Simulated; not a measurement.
All numbers below come from DFT PBE, scalar-relativistic, plane waves, PAW. Several structures of WS₃ from a search were relaxed, and the powder pattern of one of them was computed from 10° to 70° in 2θ (λ = 1.5406 Å).

Cu Kα1 powder pattern (kinematic, no thermal factors).
2θ (°) (relative intensity): 19.22 (58), 21.34 (100), 26.76 (21), 33.16 (80), 34.48 (33), 34.91 (8), 38.59 (30), 39.00 (18), 43.46 (16), 44.53 (44), 47.59 (10), 47.93 (18), 51.77 (45), 53.33 (14), 55.15 (10), 56.03 (13), 58.95 (7), 59.80 (13), 60.09 (7), 60.35 (7), 60.66 (4), 63.15 (16), 66.95 (3), 66.96 (5), 67.20 (6), 67.47 (2), 69.32 (10), 69.60 (7)

Task: Which structure gives it?
A.

Space group P6_3 (No. 173). a = 9.869 Å, b = 9.869 Å, c = 2.946 Å, α = 90.00°, β = 90.00°, γ = 120.00°
```json
{"atom": "W", "site": "2b", "symmetry": "3..", "x": "0.3333", "y": "0.6667", "z": "0.2114"}
{"atom": "S", "site": "6c", "symmetry": "1", "x": "0.5451", "y": "0.8218", "z": "0.7620"}
```

B.

Space group Pmmn:1 (No. 59). a = 3.035 Å, b = 7.799 Å, c = 10.483 Å, α = 90.00°, β = 90.00°, γ = 90.00°
```tsv
atom	site	symmetry	x	y	z
W	2b	mm2	0.0000	0.5000	0.2416
S	4e	m..	0.0000	0.2141	0.6930
S	2b	mm2	0.0000	0.5000	0.0355
```

C.

Space group Cmmm (No. 65). a = 4.662 Å, b = 9.230 Å, c = 3.328 Å, α = 90.00°, β = 90.00°, γ = 90.00°
| atom | site | symmetry | x | y | z |
| --- | --- | --- | --- | --- | --- |
| W | 2b | mmm | 0.5000 | 0.0000 | 0.0000 |
| S | 4j | m2m | 0.0000 | 0.3081 | 0.5000 |
| S | 2a | mmm | 0.0000 | 0.0000 | 0.0000 |

Result: C. Its strongest line, at 2θ = 21.34°, has d = λ/(2 sin θ) = 4.161 Å and is the (1 1 0) reflection of the conventional Cmmm cell with a = 4.662 Å, b = 9.230 Å, c = 3.328 Å. The others have their strongest lines at 10.3° (P6_3); 14.1° (Pmmn). In energy it lies 180 meV/atom above the lowest of those shown.

These are computed cells and needn't be stable.

Cost: 3 of the runs behind this (PBE cell relaxation; inputs of 4 to 8 atoms) took 41 s to 14 min of wall time each, on one thread of Arm Neoverse V1. Launch command: `dft run input.yaml --threads 1 --pin off --max-ram 2560MiB --backend cpu --events-out ev --progress --plain --runs-dir out`. The hosts were shared, so the times are rough. The program was a development build.
